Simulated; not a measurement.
Theory: DFT PBE, scalar-relativistic, plane waves, PAW, and for the lanthanide a 4f-in-core norm-conserving potential. All cells share a 690 eV cutoff and Γ-centred k meshes spaced at most about 0.3 Å⁻¹ (about 0.25 or finer for metals, 2π included). No spin polarisation.

All energies are static (0 K, no zero-point motion).

Two forms of Ho3PRu were relaxed alike.

A.

```xyz
5
Lattice="6.1649 0.0000 0.0000 -3.0825 5.3390 0.0000 0.0000 0.0000 4.3185" Properties=species:S:1:pos:R:3 pbc="T T T"
Ho    3.0825    0.0000    0.0000
Ho   -1.5412    2.6695    0.0000
Ho    1.5412    2.6695    0.0000
P     0.0000    0.0000    2.1592
Ru    0.0000    0.0000    0.0000
```

B.

```xyz
5
Lattice="5.1111 0.0000 0.0000 0.0000 5.1111 0.0000 0.0000 0.0000 5.1111" Properties=species:S:1:pos:R:3 pbc="T T T"
Ho    0.0000    2.5555    2.5555
Ho    2.5555    0.0000    2.5555
Ho    2.5555    2.5555    0.0000
P     2.5555    2.5555    2.5555
Ru    0.0000    0.0000    0.0000
```

**Question.** Which form is favoured at zero pressure, and by what margin per atom?

**Answer.** B is lower, by 205 meV/atom. A has space group P6/mmm (No. 191), 28.4 Å³/atom and no gap on its mesh; B has the antiperovskite type, space group Pm-3m (No. 221), 26.7 Å³/atom and no gap. Counting Ho or Ru atoms around P (for each partner element, those within 1.25 times its shortest distance or 1.15 times the sum of covalent radii, where it is the nearest in units of that sum or under 1.3; a plus sign parts groups by distance over the sum of covalent radii), A has P 2+12 and B has P 6. The denser one is the lower, and pressure would at first widen the difference. Both come from invented guesses. The lowest form computed isn't among them: it has the antiperovskite type, space group Pm-3m (No. 221), 27.6 Å³/atom and lies 63 meV/atom below the best shown.

Cells relaxed within their symmetry can be saddle points. Some candidate types were left out of the draw beforehand, so a known form may be missing.

The lanthanide is trivalent by construction, without f bands, f moments or other valences.
